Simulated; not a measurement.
Calculated coordination and ¹⁷O quadrupole coupling for VO2 at a changed volume

Cell: a COD entry, relaxed with PBE at fixed cell and then changed (volume scaled by 1.06, ions relaxed).

```cif
data_VO2
_symmetry_space_group_name_H-M 'Pnma'
_symmetry_Int_Tables_number 62
_cell_length_a 9.5742
_cell_length_b 2.9875
_cell_length_c 4.9859
_cell_angle_alpha 90.000
_cell_angle_beta 90.000
_cell_angle_gamma 90.000
loop_
_atom_site_label
_atom_site_type_symbol
_atom_site_symmetry_multiplicity
_atom_site_Wyckoff_symbol
_atom_site_fract_x
_atom_site_fract_y
_atom_site_fract_z
V V 4 c 0.1419 0.2500 0.0677
O5 O 4 c 0.7719 0.2500 0.1632
O9 O 4 c 0.9593 0.2500 0.8137
```

One atom of each set is listed.

All values are calculated (DFT, PBE, plane waves and PAW, scalar-relativistic, collinear spin, 420 eV cutoff, Γ-centred 4×12×8 k-points, Fermi–Dirac smearing 0.05 eV), not measured. Start moments as typed (μB): 1 on each V, none on the rest.

Q(¹⁷O) = -25.58 mb.

Question: Rank these O sites by |C_Q|, smallest first.
A. O5: 3 V at 1.83–2.06 Å
B. O9: 3 V at 1.88–2.16 Å

Answer: B (1.05 MHz, η = 0.50), A (1.39 MHz, η = 0.16).

At O5 V_zz stands upright on the plane through its three neighbours (within 8°).

The run finds no gap above 0.1 eV (a metal, or nearly one), so the gradients can move by 10 % or more with the k-mesh. Semilocal functionals can leave a metal where correlation in the d or f shell opens a gap in the real compound, and that would change the values at and beside V. At this changed cell the PBE pressure is -7 GPa. All moments are parallel here, as the start or the cell imposes; many such compounds order antiparallel, where fields and spin densities carried over to other atoms largely cancel. The magnetic order is the one that the run reached from its start moments, not necessarily the measured one.

Timing: the run behind this (12 atoms in its input) needed 3.3 min on 4 threads of Arm Neoverse V1, with a peak memory of 1.8 GiB. Command: `dft run input.yaml --threads 4 --pin off --max-ram 8192MiB --backend cpu --events-out ev --progress --plain --runs-dir out`. The host was shared, so the time is rough. The program was a development build.
